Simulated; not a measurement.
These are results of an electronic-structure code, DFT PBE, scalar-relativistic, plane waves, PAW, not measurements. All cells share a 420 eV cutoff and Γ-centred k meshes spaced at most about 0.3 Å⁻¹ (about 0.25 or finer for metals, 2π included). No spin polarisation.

The zero of energy is the elements' standard structures at the same level (O₂ as a molecule); no fitted shifts are applied.

All energies are static (0 K, no zero-point motion). The comparison covers the computed candidates alone. These runs have no spin–orbit coupling, which can matter for Sb.

A search for Ge2Sb2O gave 13 distinct relaxed structures. Coordination counts Ge or Sb atoms around O (for each partner element, those within 1.25 times its shortest distance or 1.15 times the sum of covalent radii, where it is the nearest in units of that sum or under 1.3). Cells relaxed within their symmetry can be saddle points.

Task: Which structure of Ge2Sb2O came out lowest?

Result: The one with space group P4/mmm (No. 123), reached from: random cell. It has a = 3.030 Å, c = 11.621 Å, 21.3 Å³/atom, no gap on the mesh. Ge on its first site has 2 Sb at 2.93 Å and 4 Ge at 3.03 Å; Ge on its second site is surrounded by 4 O at 2.14 Å and 2 Sb at 2.88 Å; Sb has 2 Ge at 2.88–2.93 Å and 4 Sb at 3.03 Å; around O lie 4 Ge at 2.14 Å. Its energy over the elements is −0.17 eV/atom. Whether it is stable depends on the other phases of the system, which aren't compared here. An observed structure of this formula, if there is one, may be missing.

```xyz
5
Lattice="3.0297 0.0000 0.0000 0.0000 3.0297 0.0000 0.0000 0.0000 11.6208" Properties=species:S:1:pos:R:3 pbc="T T T"
Ge    1.5148    1.5148    5.8104
Ge    1.5148    1.5148    0.0000
Sb    1.5148    1.5148    8.7414
Sb    1.5148    1.5148    2.8794
O     0.0000    0.0000    0.0000
```

Task: How much higher is the I4/mmm structure with 24.5 Å³/atom and coordination O 2 (reached from: Ba2ZnN2 type (I4/mmm))?

Result: 154 meV/atom. It has no gap on its mesh.

Task: How much higher is the I4/mmm structure with 23.7 Å³/atom and coordination O 2 (reached from: EuGe2Au2 type (I4/mmm))?

Result: 244 meV/atom. It has no gap on its mesh.

Some candidate types were left out of the draw beforehand, so a known form may be missing.
